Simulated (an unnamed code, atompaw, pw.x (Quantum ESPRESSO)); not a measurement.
Equation-of-state test of one PAW (atompaw) potential (Nb (Z = 41))

* Element: Nb (Z = 41)
* Generator: atompaw 4.2.0.5
* Type: PAW
* Functional: LDA (PW92)
* Relativity: scalar-relativistic
* Frozen core: [Kr]
* Valence charge: 5
* Reference configuration: 4d4 5s1 5p0
* Partial waves: 5s (bound): rc 3.00 bohr; 5s channel at 0.9 Ry: rc 2.45 bohr; 5p (bound, empty): rc 3.00 bohr; 5p channel at 1.9 Ry: rc 3.00 bohr; 4d (bound): rc 2.95 bohr; 4d channel at 0.25 Ry: rc 3.00 bohr
* Local potential: bessel scheme, radius 1.95 bohr
* Core correction: smooth core density matched at 2.30 bohr
* Augmentation charge: sinc compensation charge, radius 2.25 bohr; PAW radius 3.00 bohr; waves and projectors: custom rrkj gramschmidtortho

Crystal test: bcc Nb in pw.x 7.5, no spin, 14³ k-points, Fermi–Dirac smearing 0.01 Ry, cutoffs 40/400 Ry. The reference is all-electron LAPW (unnamed code) with the same functional, mesh and smearing; V0 and B0 come from Birch–Murnaghan fits to the pressures at five volumes. Errors are pseudo minus all-electron; Δ is the rms difference of the E(V) curves that follow from these fits, minima aligned, over ±6 % about the mean V0. Mesh and smearing are coarse, so the numbers serve the comparison and aren't converged zero-temperature values; the lattice is a test structure that the element need not adopt.

| V (Å³/atom) | P all-electron (GPa) | P pseudo (GPa) |
| --- | --- | --- |
| 16.348 | 10.04 | 8.75 |
| 16.778 | 4.51 | 3.27 |
| 17.208 | -0.41 | -1.62 |
| 17.638 | -4.80 | -6.00 |
| 18.068 | -8.72 | -9.91 |

All-electron: a0 = 3.250 Å (V0 = 17.17 Å³/atom), B0 = 187.3 GPa.

Pseudopotential: mean pressure error (GPa): -1.23; a0 (Å): 3.243; a0 error (%): -0.21; B0 error (%): +1.8; Δ (meV/atom): 4.6. The largest radius (3.00 bohr) exceeds half the bond length (2.66 bohr), so the spheres overlap, which is one possible source of error among others.

Task: At the middle volume, how do free energy and pressure move when the wave cutoff is lowered (ecutrho held at 400 Ry)?

Result:

```tsv
cutoff (Ry)	shift of F (meV/atom)	shift of P (GPa)
18	+9.6	-0.26
24	+4.6	-0.00
32	+0.6	+0.03
```

Input at the middle volume:

```
&control
  calculation='scf', prefix='x', pseudo_dir='./', outdir='./tmp', tstress=.true., disk_io='low'
/
&system
  ibrav=0, nat=1, ntyp=1, ecutwfc=40, ecutrho=400, nbnd=9,
  occupations='smearing', smearing='fd', degauss=0.01
/
&electrons
  conv_thr=1e-09, mixing_beta=0.4, electron_maxstep=70
/
ATOMIC_SPECIES
Nb 1.0 Nb.UPF
CELL_PARAMETERS angstrom
  -1.62638541 1.62638541 1.62638541
  1.62638541 -1.62638541 1.62638541
  1.62638541 1.62638541 -1.62638541
ATOMIC_POSITIONS crystal
Nb 0.0000 0.0000 0.0000
K_POINTS automatic
14 14 14 0 0 0
```

```bash
pw.x < Nb.scf.in > Nb.scf.out
```

Lines of the output:

```
Message from routine setup:
     using ibrav=0 with symmetry is DISCOURAGED, use correct ibrav instead
     lattice parameter (alat)  =       5.3233  a.u.
     unit-cell volume          =     116.1253 (a.u.)^3
     number of electrons       =         5.00
     number of Kohn-Sham states=            9
     kinetic-energy cutoff     =      40.0000  Ry
     charge density cutoff     =     400.0000  Ry
     scf convergence threshold =      1.0E-09
     Exchange-correlation= SLA PW NOGX NOGC
     number of k points=   104  Fermi-Dirac smearing, width (Ry)=  0.0100
     iteration #  1     ecut=    40.00 Ry     beta= 0.40
     total energy              =    -235.13222149 Ry
     estimated scf accuracy    <       0.05702292 Ry
     iteration #  2     ecut=    40.00 Ry     beta= 0.40
     total energy              =    -235.13274490 Ry
     estimated scf accuracy    <       0.01113209 Ry
     iteration #  3     ecut=    40.00 Ry     beta= 0.40
     total energy              =    -235.13562154 Ry
     estimated scf accuracy    <       0.00028484 Ry
     iteration #  4     ecut=    40.00 Ry     beta= 0.40
     c_bands:  1 eigenvalues not converged
     c_bands:  1 eigenvalues not converged
     total energy              =    -235.13589294 Ry
     estimated scf accuracy    <       0.00010272 Ry
     iteration #  5     ecut=    40.00 Ry     beta= 0.40
     total energy              =    -235.13591407 Ry
     estimated scf accuracy    <       0.00000032 Ry
     iteration #  6     ecut=    40.00 Ry     beta= 0.40
     total energy              =    -235.13591637 Ry
     estimated scf accuracy    <       0.00000003 Ry
     iteration #  7     ecut=    40.00 Ry     beta= 0.40
     total energy              =    -235.13591638 Ry
     estimated scf accuracy    <          1.7E-09 Ry
     iteration #  8     ecut=    40.00 Ry     beta= 0.40
     total energy              =    -235.13591637 Ry
     estimated scf accuracy    <          1.7E-09 Ry
     iteration #  9     ecut=    40.00 Ry     beta= 0.40
     the Fermi energy is    11.2018 ev
!    total energy              =    -235.13591637 Ry
     estimated scf accuracy    <          9.6E-11 Ry
     smearing contrib. (-TS)   =      -0.00615295 Ry
     convergence has been achieved in   9 iterations
          total   stress  (Ry/bohr**3)                   (kbar)     P=      -16.23
```

The run at the middle volume (104 k-points, 9 iterations) took about 11 s on one core of a shared host (Intel(R) Xeon(R) Platinum 8488C, 192 threads, 744 GiB, load 101).
